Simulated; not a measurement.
Rb₂S (antifluorite): zone-centre phonons and dielectric response

Perturbation theory with PBEsol in a PAW code on the PBEsol cell, ground state and force constants on a 6×6×6 mesh. Spin-unpolarised throughout; all numbers are computed.

The symmetry is Fm-3m (No. 225, cubic); conventional cell a = 7.674 Å, 37.66 Å³ an atom. S is surrounded by 8 Rb at 3.32 Å; Rb is surrounded by 4 S at 3.32 Å.

```yaml
crystal:
  lattice:
    - [0.00000, 3.83707, 3.83707]
    - [3.83707, 0.00000, 3.83707]
    - [3.83707, 3.83707, 0.00000]
  atoms:
    - { symbol: S, position: [0.00000, 0.00000, 0.00000] }
    - { symbol: Rb, position: [0.25000, 0.25000, 0.25000] }
    - { symbol: Rb, position: [0.75000, 0.75000, 0.75000] }
```

Optical modes without the longitudinal term:
```tsv
ω (cm⁻¹)	degeneracy	IR intensity, summed over the level ((D/Å)²/amu)
82	3	0.00
145	3	10.18
```

The zone-centre optical frequencies run from 82 to 145 cm⁻¹, none imaginary (the rest of the zone wasn't tested). With the long-range field the highest mode reaches 202 cm⁻¹. Of the real levels 1 is infrared active, the strongest at 145 cm⁻¹.

The clamped-ion dielectric constant comes out as 3.27 in all directions. With the ions relaxed, ε⁰ is 6.3 in all directions. Born charges, averaged over directions: S -1.99, Rb +1.00 e.

With one polar mode in a cubic crystal the Lyddane-Sachs-Teller relation applies: (ω_LO/ω_TO)² = (201.8/145.3)² = 1.929, and ε⁰/ε∞ = 6.298/3.265 = 1.929. The refractive index √ε∞ is 1.81.

For comparison, on the r2SCAN cell the mean ε∞ is 2.98 with r2SCAN (ground state on 6×6×6; least gap 2.36 eV), 3.19 with PBE (ground state on 6×6×6; least gap 2.02 eV).

Time and hardware: 8 timed runs behind this needed 2.6 s to 1.8 min of wall time each (median 10 s), on 2 threads of Intel Xeon Platinum 8375C (Ice Lake). Of these: PBE band structure (3 atoms), 2.6 s; r2SCAN single point (3 atoms), 4.7 s; PBE relaxation (3 atoms), 5.7 s; PBEsol relaxation (3 atoms), 6.5 s; r2SCAN relaxation (3 atoms), 14 s; PBEsol phonon run, 52 s. Each time covers all that its run computed. The hosts were shared with other jobs. The program was a development build.
